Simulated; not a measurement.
Theory: DFT PBE, scalar-relativistic, plane waves, PAW. Settings: cutoff 420 eV, Γ-centred meshes spaced at most about 0.3 Å⁻¹, and about 0.25 Å⁻¹ or finer for metals (2π included), Gaussian smearing. No spin polarisation.

These are static total energies at zero pressure.

**Question.** Order these relaxed structures of AlPd4 by energy, lowest first, with the energy over the lowest of them.
A.

Space group Im-3m (No. 229). a = 5.647 Å, b = 5.647 Å, c = 5.647 Å, α = 90.00°, β = 90.00°, γ = 90.00°
```tsv
atom	site	symmetry	x	y	z
Al	2a	m-3m	0.0000	0.0000	0.0000
Pd	8c	.-3m	0.2500	0.2500	0.7500
```

B.

Space group P-3m1 (No. 164). a = 2.848 Å, b = 2.848 Å, c = 10.802 Å, α = 90.00°, β = 90.00°, γ = 120.00°
| atom | site | symmetry | x | y | z |
| --- | --- | --- | --- | --- | --- |
| Al | 1a | -3m. | 0.0000 | 0.0000 | 0.0000 |
| Pd | 2d | 3m. | 0.3333 | 0.6667 | 0.8212 |
| Pd | 2d | 3m. | 0.3333 | 0.6667 | 0.3941 |

**Answer.** B (0 meV/atom), A (332 meV/atom). Counting all near atoms (those within 1.25 times the shortest distance at each site; a plus sign parts nearer from farther groups; a slash parts the counts of unlike sites): B has Al 6+6, Pd 12/3+9; A has Al 8, Pd 2+6. Both come from invented guesses.

Cells relaxed within their symmetry can be saddle points. Some candidate types were left out of the draw beforehand, so a known form may be missing.
